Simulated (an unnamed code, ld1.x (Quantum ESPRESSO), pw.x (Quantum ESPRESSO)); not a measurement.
## Mn (Z = 25): does the RRKJ potential hold in the solid?

```
Element                 : Mn (Z = 25)
Generator               : ld1.x (Quantum ESPRESSO) 7.5
Type                    : norm-conserving RRKJ (Kleinman–Bylander form)
Functional              : PBEsol
Relativity              : scalar-relativistic
Frozen core             : [Ar]
Valence charge          : 7
Reference configuration : 3d5 4s2 4p0
Partial waves           : 4p (bound, empty): rc 2.45 bohr; 3d (bound): rc 1.95 bohr; 4s (bound): rc 1.90 bohr
Local potential         : the s channel
Core correction         : a·sin(br)/r model core, default radius (core density twice the valence density)
rho0                    : 0.005
```

Crystal test: bcc Mn in pw.x 7.5, no spin, 17³ k-points, Fermi–Dirac smearing 0.01 Ry, cutoffs 85/340 Ry. The reference is all-electron LAPW (unnamed code) with the same functional, mesh and smearing; V0 and B0 come from Birch–Murnaghan fits to the pressures at five volumes. Errors are pseudo minus all-electron; Δ is the rms difference of the E(V) curves that follow from these fits, minima aligned, over ±6 % about the mean V0. Mesh and smearing are coarse, so the numbers serve the comparison and aren't converged zero-temperature values; the lattice is a test structure that the element need not adopt. Spin polarisation and strong correlation are left out, which matters for this element.

All-electron: a0 = 2.752 Å (V0 = 10.43 Å³/atom), B0 = 302.1 GPa.

How far does the potential miss the all-electron equation of state?

mean pressure error (GPa): +20.41. The pressure does not cross zero within the volumes sampled, so no fit is given. The largest radius (2.45 bohr) exceeds half the bond length (2.25 bohr), so the spheres overlap, which is one possible source of error among others. This is a poor potential for the solid. Atomic configuration tests: 1 of 7 tests not solved or not reliable.

```tsv
V (Å³/atom)	P all-electron (GPa)	P pseudo (GPa)
9.888	18.00	42.10
10.148	8.65	30.73
10.408	0.50	20.73
10.668	-6.62	11.95
10.928	-12.82	4.24
```

At the middle volume, how do free energy and pressure move when the wave cutoff is lowered (ecutrho kept at four times it)?

```csv
cutoff (Ry),shift of F (meV/atom),shift of P (GPa)
38,+1716.0,-200.93
51,+44.1,+0.19
68,+6.3,-1.22
```

The run at the middle volume (165 k-points, 7 iterations) took about 20 s on one core of a shared host (Neoverse-V1, 32 threads, 247 GiB, load 37).
